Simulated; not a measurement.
# La$_{3}$Al, a known structure type with other elements, at an estimated volume

```
CELL_PARAMETERS angstrom
7.16522 0.00000 0.00000
-3.58261 6.20526 0.00000
0.00000 0.00000 5.54559
ATOMIC_POSITIONS crystal
Al 0.33330 0.66670 0.25000
Al 0.66660 0.33330 0.75000
La 0.82380 0.64760 0.25000
La 0.17620 0.82380 0.75000
La 0.35240 0.17620 0.25000
La 0.17620 0.35240 0.75000
La 0.82380 0.17620 0.25000
La 0.64760 0.82380 0.75000
```

Method: PBEsol, no spin polarisation; PAW, plane waves to 420 eV, 6×6×6 Γ-centred mesh, fermi-dirac occupations (width 0.0357 eV), atoms fixed.

(1) What do density and ELF say about some of the short contacts?

(2) Is there a gap?

(3) Is it stable against the elements?

(4) Is the cell too large or too small?

Origin: a known structure type with other elements, at an estimated volume, so it need not be a known compound. Caveats: many states at the Fermi level without spin polarisation, so a magnetic state may lie lower; f levels without a U or exact exchange are poorly placed.

Answers

(1) La–La at 3.38 Å: least valence density 0.14 e/Å³ and ELF 0.10 there. Both are smooth PAW fields, read partly inside the augmentation spheres.

(2) It is a metal, with about 11 states/eV a cell as the mean within 0.25 eV of the Fermi level, mostly La d (72 %).

(3) -0.19 eV an atom against the elements' usual phases (free molecules for gases, crystals otherwise, with no correction for O₂ or N₂), so it is bound against them; other compounds may still compete. Relaxing would lower it.

(4) The pressure is -2.3 GPa (compression positive), so with the atoms held at these fractions the cell would first shrink.

Timing: the run behind this (8 atoms in its input) took 88 s of wall time on one thread (processor not recorded). The program was a development build.
